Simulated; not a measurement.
GeSe built on the rocksalt prototype was relaxed with r2SCAN, strained in 3 ways (changes of length per length), its atoms relaxed again with r2SCAN, and run with PBE. (Calculated; spin-unpolarised; the phase may be known or hypothetical.)

Biaxial +1.13 % in x and y, z held. Input:
```yaml
crystal:
  lattice:
    - [0.0, 2.8426536259, 2.8108905625]
    - [2.8426536259, 0.0, 2.8108905625]
    - [2.8426536259, 2.8426536259, 0.0]
  atoms:
    - { symbol: Ge, position: [0.0, 0.0, 0.0] }
    - { symbol: Se, position: [0.5, 0.5, 0.5] }
kpoints:
  mp_grid: { grid: [8, 8, 8] }
  band_path:
    path:
      - [0.0, 0.0, 0.0]
      - [0.5, 0.0, 0.5]
      - [0.625, 0.25, 0.625]
      - [0.375, 0.375, 0.75]
      - [0.5, 0.5, 0.5]
      - [0.5, 0.25, 0.75]
    npoints: 1
hamiltonian:
  xc: pbe
scf:
  occupations: { method: fermi_dirac, width: 0.02 }
  n_extra_bands: 4
output:
  forces: true
  stress: true
  eigenvalues: true
```

Main results, then levels in eV from the Fermi energy at the points of the path (names of the unstrained zone, bands numbered from 0):
```
Crystal: 2 atoms, lattice volume = 45.428 Å³
Basis set: ecut = 420 eV, 893 PW (Γ)
Symmetry: 16 space group operations
Space group: I4/mmm (ITA 139)
k-points: 59 of 512
Free energy (F): -9764.488709 eV
Fermi energy:    9.365460 eV
--- Stress (GPa, compression-positive) ---
       -0.594931       0.000000       0.000000
        0.000000      -0.594931       0.000000
        0.000000       0.000000       1.051148
  P = ⅓ Tr σ = -0.0462 GPa (-0.462 kbar)
```
```tsv
point	band_12	band_13	band_14	band_15	band_16	band_17
Γ	-2.409	-2.272	-2.272	3.833	3.833	4.137
X	-6.257	-4.176	-4.029	2.874	5.280	5.596
U	-5.794	-3.571	-3.031	3.322	3.556	5.227
K	-5.830	-3.609	-3.108	3.389	3.460	5.156
L	-2.086	-2.060	-0.030	0.030	0.576	0.630
W	-5.427	-5.397	-1.036	1.027	5.344	5.477
```

With PBE the gap is 0.06 eV and direct, at L. (With 0.02 eV of smearing so small a gap leaves both edges partly filled, and it could close between the points sampled.) The mean stress is close to zero (-0.05 GPa).

Question: Xy shear, engineering strain (angle) +4.34 % gives these blocks instead:
```yaml
crystal:
  lattice:
    - [0.0609963252, 2.8108905625, 2.8108905625]
    - [2.8108905625, 0.0609963252, 2.8108905625]
    - [2.8718868877, 2.8718868877, 0.0]
  atoms:
    - { symbol: Ge, position: [0.0, 0.0, 0.0] }
    - { symbol: Se, position: [0.5, 0.5, 0.5] }
output:
  forces: true
  stress: true
  eigenvalues: true
  write_density: true
  write_potential: true
  elf: true
  volumetric_format: npy
```
What comes out?

Answer:
```
Crystal: 2 atoms, lattice volume = 44.397 Å³
Basis set: ecut = 420 eV, 881 PW (Γ)
Symmetry: 8 space group operations
Space group: Immm (ITA 71)
k-points: 95 of 512
Free energy (F): -9764.479682 eV
Fermi energy:    9.725102 eV
--- Stress (GPa, compression-positive) ---
        1.400028      -1.160787       0.000000
       -1.160787       1.400028       0.000000
        0.000000       0.000000       1.298766
  P = ⅓ Tr σ = 1.3663 GPa (13.663 kbar)
```
```tsv
point	band_12	band_13	band_14	band_15	band_16	band_17
Γ	-2.610	-2.396	-2.152	3.931	3.993	4.096
X	-6.448	-4.237	-4.235	2.755	5.474	5.544
U	-5.976	-3.695	-3.122	3.410	3.519	5.176
K	-5.997	-3.452	-3.094	3.504	3.654	4.994
L	-2.131	-1.983	0.050	0.221	0.634	0.768
W	-5.558	-5.550	-1.021	1.026	5.447	5.472
```
PBE gives no gap: the lowest nominally empty band dips 0.10 eV below the top of the last filled one (its bottom at L (0, -1/2, 0), the top at L), so the cell is a metal or semimetal at this level. With the atoms held, the mean pressure is +1.37 GPa (compression positive).

Isotropic +3.14 % on every length. These blocks change:
```yaml
crystal:
  lattice:
    - [0.0, 2.8991525262, 2.8991525262]
    - [2.8991525262, 0.0, 2.8991525262]
    - [2.8991525262, 2.8991525262, 0.0]
  atoms:
    - { symbol: Ge, position: [0.0, 0.0, 0.0] }
    - { symbol: Se, position: [0.5, 0.5, 0.5] }
output:
  forces: true
  stress: true
  eigenvalues: true
  write_density: true
  write_potential: true
  elf: true
  volumetric_format: npy
```

```
Crystal: 2 atoms, lattice volume = 48.735 Å³
Basis set: ecut = 420 eV, 941 PW (Γ)
Symmetry: 48 space group operations
Space group: Fm-3m (ITA 225)
k-points: 29 of 512
Free energy (F): -9764.452084 eV
Fermi energy:    8.257558 eV
--- Stress (GPa, compression-positive) ---
       -3.479548       0.000000       0.000000
        0.000000      -3.479548       0.000000
        0.000000       0.000000      -3.479548
  P = ⅓ Tr σ = -3.4795 GPa (-34.795 kbar)
```
```tsv
point	band_12	band_13	band_14	band_15	band_16	band_17
Γ	-2.040	-2.040	-2.040	3.788	3.788	3.788
X	-5.654	-3.677	-3.677	3.238	5.101	5.101
U	-5.227	-3.183	-2.789	3.298	3.339	5.349
K	-5.227	-3.183	-2.789	3.298	3.339	5.349
L	-1.791	-1.791	-0.078	0.078	0.767	0.767
W	-4.847	-4.847	-0.907	1.104	5.219	5.219
```

With PBE the gap is 0.16 eV and direct, at L. At this geometry PBE finds -3.48 GPa, compression counted positive: its own equilibrium volume is smaller.

Spin-orbit coupling is left out.

Cost: 3 timed runs behind this (PBE single point; inputs of 2 atoms) needed 0.96 to 2.1 s of wall time each, on 4 threads (processor not recorded). Launch command: `dft run input.yaml --threads 4 --pin off --max-ram 3686MiB --backend cpu --events-out ev --progress --plain --runs-dir out`. The program was a development build.
